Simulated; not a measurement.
**Structures of KLi2: which is lowest?**

Plane-wave DFT with scalar-relativistic PAW potentials, cutoff 420 eV, Γ-centred meshes chosen by cell and gap, Gaussian smearing with energies taken to zero width. Every cell was relaxed (cell and atoms) in a run of its own, within the symmetry of its start. Functional: PBE.

Relaxed structures (starts from databases or built by putting these elements on another compound's sites):
A. I4/mmm, 3 atoms in the computed cell, a = 6.822 Å, c = 5.878 Å; sites (symmetry × multiplicity) K 4/mmm × 2, Li -4m2 × 4; start: built
B. I4/mcm, 6 atoms in the computed cell, a = 5.889 Å, c = 12.876 Å; sites (symmetry × multiplicity) K 422 × 4, Li m.2m × 8; start: built

Question: Rank them by energy. Could pressure change the order?

Answer:
```tsv
structure	group	E − E(lowest) (meV/atom)	V (Å³/atom)	gap on mesh (eV)
B	I4/mcm	0.0	37.21	0.00
A	I4/mmm	214	45.60	0.00
```

B is lowest, 214 meV/atom under A. The lowest is also the densest of these, so pressure wouldn't bring one of the others in at first order. Other structures may lie lower than all of these, and vibrations aren't counted.

Timing: of two timed runs behind this (PBE cell relaxation; inputs of 3 to 6 atoms), the shorter needed 66 s of wall time and the longer 73 s, on one thread of Intel Xeon Platinum 8259CL (Skylake/Cascade Lake). The hosts were shared, so the times are rough. The program was a development build.
